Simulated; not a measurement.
## Relaxing manganese (hcp)

Computed with DFT, LDA (PW92), plane waves (420 eV) with PAW, scalar-relativistic. (PAW data from PBE, frozen cores regenerated.)

k-point mesh 14×14×8, Fermi-Dirac smearing 0.05 eV, starting moments 3.00 ×2 μB. Cell and atoms relax.

Starting structure:

```yaml
crystal:
  lattice:
    - [2.5517868831, 0.0, 0.0]
    - [-1.2758934415, 2.2099122658, 0.0]
    - [0.0, 0.0, 4.1670679801]
  atoms:
    - { symbol: Mn, position: [0.3333333333, 0.6666666667, 0.25], spin: 3.0 }
    - { symbol: Mn, position: [0.6666666667, 0.3333333333, 0.75], spin: 3.0 }
hamiltonian:
  xc: lda
  pseudopotentials:
    kind: paw
    paw:
      Mn: "pseudopotentials/Mn.paw"
basis:
  ecutwfc: 420
  fft_grid_basis: typed
kpoints:
  mp_grid: { grid: [14, 14, 8], shift: [0, 0, 0] }
magnetization:
  spin_polarized: true
scf:
  occupations: { method: fermi_dirac, width: 0.05 }
relax:
  max_steps: 60
  f_tol: 0.01
  cell: {}
```

Question: What cell does the relaxation end in?

Answer: P6_3/mmc with a = 2.431 Å, c = 3.925 Å (c/a = 1.615); 10.04 Å³ per atom against 11.75 at the start (-14.6 %).

Question: How much energy does the relaxation gain?

Answer: 227.9 meV per atom.

Question: Which magnetic state does it end in?

Answer: non-magnetic.

Timing: the run behind this (2 atoms in its input) took 45 s (wall time) on 2 threads of Intel Xeon Platinum 8488C (Sapphire Rapids). Launch command: `dft run input.yaml --threads 2 --pin off --max-ram 5120MiB --backend cpu --events-out ev --progress --plain --runs-dir out`. The host was shared, and the program was a development build.
